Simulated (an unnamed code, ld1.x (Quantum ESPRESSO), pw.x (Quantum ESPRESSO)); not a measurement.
**pw.x on bcc Al: one setting changed**

Potential: ultrasoft, ld1.x (Quantum ESPRESSO) 7.5, PBE; core [Ne], reference 3s2 3p0; waves: 3s (bound): rcut 1.75, rcutus 2.00 bohr; 3s channel at 2.05 Ry: rcut 1.75, rcutus 2.00 bohr; 3p (bound, empty): rcut 2.40, rcutus 2.85 bohr; 3p channel at 1.7 Ry: rcut 2.40, rcutus 2.85 bohr; 3d channel at 0.2 Ry: rcut 1.85, rcutus 2.15 bohr; local part: all-electron potential smoothed inside 2.55 bohr (lloc = -1); core correction: a·sin(br)/r model core inside 1.50 bohr; augmentation: PSQ, inside the norm-conserving radii.

The reference run (k-mesh 14³, cutoffs 40/320 Ry, Fermi–Dirac 0.01 Ry, mixing_beta 0.4, conv_thr 1e-9, no spin) gives 0.57 GPa at 16.945 Å³/atom, where all-electron LAPW gives 0.07 GPa. This run, with its own iteration cap, changes smearing to fermi, a wrong or extreme entry chosen on purpose.

```
&control
  calculation='scf', prefix='x', pseudo_dir='./', outdir='./tmp', tstress=.true., disk_io='none'
/
&system
  ibrav=0, nat=1, ntyp=1, ecutwfc=40, ecutrho=320, nbnd=8,
  occupations='smearing', smearing='fermi', degauss=0.01
/
&electrons
  conv_thr=1e-09, mixing_beta=0.4, electron_maxstep=70
/
ATOMIC_SPECIES
Al 1.0 Al.UPF
CELL_PARAMETERS angstrom
  -1.61805716 1.61805716 1.61805716
  1.61805716 -1.61805716 1.61805716
  1.61805716 1.61805716 -1.61805716
ATOMIC_POSITIONS crystal
Al 0.0000 0.0000 0.0000
K_POINTS automatic
14 14 14 0 0 0
```

```bash
pw.x < Al.scf.in > Al.scf.out
```

**Question.** How does the run end?

**Answer.** It stops with "set_occupations: smearing fermi unknown".

```
Error in routine  set_occupations (1):
      smearing fermi unknown
```

Cost: one of the runs behind this took 1.3 s (wall time) on one thread of Arm Neoverse V1. The host was shared, so the time is rough.
